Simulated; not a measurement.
Computed with DFT PBE, scalar-relativistic, plane waves, PAW. Settings: cutoff 420 eV, Γ-centred meshes spaced at most about 0.3 Å⁻¹, and about 0.25 Å⁻¹ or finer for metals (2π included), Gaussian smearing. No spin polarisation in the final relaxations.

Each of these unrelaxed guesses is relaxed in cell and atoms within its symmetry. A guess keeps its type if space group and coordination stay and the shape of the cell changes little (axis ratios within about 15 %, angles within 6°); the volume may change.

1. Ga3PN2

```
Ga P N
1.0
     2.61389    1.50913    4.13990
    -2.61389    1.50913    4.13990
     0.00000   -3.01826    4.13990
Ga P N
3 1 2
Direct
  0.00000 0.50000 0.00000
  0.50000 0.00000 0.00000
  0.00000 0.00000 0.50000
  0.00000 0.00000 0.00000
  0.62504 0.62504 0.62504
  0.37496 0.37496 0.37496
```

2. Al2B2As

```
Al B As
1.0
     3.61055    0.00000    0.00000
    -1.80527    3.12683    0.00000
     0.00000    0.00000    7.21599
Al B As
2 2 1
Direct
  0.00000 0.00000 0.19682
  0.00000 0.00000 0.80318
  0.00000 0.00000 0.60556
  0.00000 0.00000 0.39444
  0.00000 0.00000 0.00000
```

3. AlGa3As4

```
Al Ga As
1.0
     3.89199    0.00000    0.00000
     0.00000    3.89199    0.00000
     0.00000    0.00000   11.00822
Al Ga As
1 3 4
Direct
  0.50000 0.50000 0.00000
  0.00000 0.00000 0.75000
  0.00000 0.00000 0.25000
  0.50000 0.50000 0.50000
  0.50000 0.00000 0.12500
  0.00000 0.50000 0.37500
  0.50000 0.00000 0.62500
  0.00000 0.50000 0.87500
```

4. Ga3PN2

```
Ga P N
1.0
     4.28994    0.00000    0.00000
    -2.14497    3.71520    0.00000
     0.00000    0.00000    6.76236
Ga P N
3 1 2
Direct
  0.00000 0.00000 0.50000
  0.66667 0.33333 0.64932
  0.33333 0.66667 0.35068
  0.00000 0.00000 0.00000
  0.66667 0.33333 0.24834
  0.33333 0.66667 0.75166
```

5. Sc3Te2

```
Sc Te
1.0
     4.79497    0.00000    0.00000
    -2.39749    4.15257    0.00000
     0.00000    0.00000    5.88806
Sc Te
3 2
Direct
  0.00000 0.00000 0.74540
  0.00000 0.00000 0.25460
  0.66667 0.33333 0.00000
  0.66667 0.33333 0.50000
  0.33333 0.66667 0.00000
```

Q: Which keep their type?

A: Guesses 3 and 5 keep their type.

```csv
guess,kept,start group,end group,V start (Å³/atom),V end,"b/a and c/a, end over start",nearest neighbours start,nearest neighbours end
1,no,R-3m,R-3m,16.3,18.8,"1.00, 0.87","Ga 6, N 16, P 6","Ga 2, N 3, P 6"
2,no,P6/mmm,P6/mmm,16.3,15.1,"1.00, 2.08","Al 2, As 2, B 2","Al 1, As 8, B 1"
3,yes,P-4m2,P-4m2,20.8,23.7,"1.00, 1.00","Al 4, As 4, Ga 4","Al 4, As 4, Ga 4"
4,no,P-3m1,P-3m1,18.0,12.1,"1.00, 1.68","Ga 7/12, N 4, P 14","Ga 3/6, N 6, P 6"
5,yes,P-6m2,P-6m2,23.4,25.5,"1.00, 0.99","Sc 11, Te 8/9","Sc 11, Te 8/9"
```

Neighbours count within 15 % of an atom's shortest distance; end groups are read at 0.02 Å (0.05 Å in metals).

Spin–orbit coupling, which can matter for Te, is left out. A magnetic state wasn't ruled out in cells without spin, among them Ga3PN2 R-3m, Al2B2As P6/mmm. Cells relaxed within their symmetry can be saddle points.

In counts of neighbours, a slash parts the counts of unlike sites.

Run times: 5 of the runs behind this (PBE cell relaxation; inputs of 5 to 8 atoms) took 38 s to 5.3 min of wall time each (median 53 s), on one thread of various AMD EPYC and Intel Xeon processors. Launch command: `dft run input.yaml --threads 1 --pin off --max-ram 2560MiB --backend cpu --events-out ev --progress --plain --runs-dir out`. The hosts were shared, and the program was a development build.
